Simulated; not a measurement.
All numbers below come from an electronic-structure code, DFT PBE, scalar-relativistic, plane waves, PAW. All cells share a 420 eV cutoff and Γ-centred k meshes spaced at most about 0.3 Å⁻¹ (about 0.25 or finer for metals, 2π included). No spin polarisation.

These are static total energies at zero pressure.

Question: Order these relaxed structures of ZrTe3Pd by energy, lowest first, with the energy over the lowest of them.
A.

Space group P2_1/m (No. 11). a = 6.253 Å, b = 3.992 Å, c = 10.986 Å, α = 90.00°, β = 104.87°, γ = 90.00°
```
atom  site  symmetry       x       y       z
  Zr    2e         m  0.1919  0.7500  0.3442
  Te    2e         m  0.3854  0.2500  0.1945
  Te    2e         m  0.8841  0.2500  0.1849
  Te    2e         m  0.2695  0.2500  0.5501
  Pd    2e         m  0.8629  0.2500  0.9335
```

B.

Space group R-3c:H (No. 167). a = 8.181 Å, b = 8.181 Å, c = 12.416 Å, α = 90.00°, β = 90.00°, γ = 120.00°
```tsv
atom	site	symmetry	x	y	z
Zr	6a	32	0.3333	0.6667	0.4167
Te	18e	.2	0.2978	0.9645	0.0833
Pd	6b	-3.	0.3333	0.6667	0.1667
```

C.

Space group Cmcm (No. 63). a = 3.930 Å, b = 13.542 Å, c = 9.536 Å, α = 90.00°, β = 90.00°, γ = 90.00°
```tsv
atom	site	symmetry	x	y	z
Zr	4c	m2m	0.5000	0.2523	0.7500
Te	4c	m2m	0.0000	0.0902	0.7500
Te	8f	m..	0.5000	0.1507	0.4535
Pd	4a	2/m..	0.0000	0.0000	0.0000
```

Answer: A (0 meV/atom), C (53 meV/atom), B (120 meV/atom). Counting Te atoms around Pd and Zr (those within 1.25 times the shortest such distance or 1.15 times the sum of covalent radii; a plus sign parts nearer from farther groups): A has Zr 8, Pd 3+2; C has Zr 8, Pd 6; B has Zr 3+6, Pd 6. All come from invented guesses.

Spin–orbit coupling, which can matter for Te, is left out. Cells relaxed within their symmetry can be saddle points. Some types were kept out of the candidates beforehand, so the set may lack a known form.
